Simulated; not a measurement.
**Bands of TiAs**

```
Ti As
1.0
     3.19512    0.00000    0.00000
     0.00000    3.19512    0.00000
     0.00000    0.00000    3.19512
Ti As
1 1
Direct
  0.00000 0.00000 0.00000
  0.50000 0.50000 0.50000
```

Atom numbers follow the list: Ti1, As2.

The conventional cell has a = 3.195 Å, b = 3.195 Å, c = 3.195 Å, α = 90.00°, β = 90.00°, γ = 90.00°. Ti (atom 1) has 8 As at 2.77 Å as nearest neighbours. As (atom 2) is surrounded by 8 Ti at 2.77 Å.

The cell was built from the CsCl type and relaxed in the same program, and has space group Pm-3m; it needn't be a known or the stable phase.

Spin polarisation is left out, and whether a magnetic state lies lower isn't shown here.

Method: DFT, PBE, all-electron LAPW, scalar-relativistic.

Sampling and basis: a Γ-centred 12×12×12 k mesh, Fermi–Dirac smearing of 0.03 eV, basis error target 0.25 meV/atom, no spin polarisation.

Points in fractions of the reciprocal vectors of this cell: Γ (0, 0, 0), X (0, 0.5, 0), M (0.5, 0.5, 0), R (0.5, 0.5, 0.5). The path joins them by straight lines in the order Γ–X–M–Γ–R–X–R–M; legs that retrace an earlier one aren't tabulated. Energies are in eV from the Fermi level.

Problem. List the levels at R between -5 and 1.5 eV.

Solution. -4.75 (×3).

Problem. List the levels at M between -5 and 1.5 eV.

Solution. -4.30 (×2), -1.26, 0.82 (×2).

Problem. List the levels at X between -5 and 1.5 eV.

Solution. -0.97 (×2), -0.48.

Problem. What is the band gap?

Solution. none: with an odd electron count and no spin polarisation the bands can't all be full, a metal in this set-up (spin order or a larger cell could open a gap).

The run behind this (2 atoms in its input) took 47 s of wall time on one thread of Arm Neoverse N1. Launch command: `dft run input.yaml --threads 1 --pin off --max-ram 2048MiB --backend cpu --events-out ev --progress --plain --runs-dir out`. The host was shared, and the program was a development build.
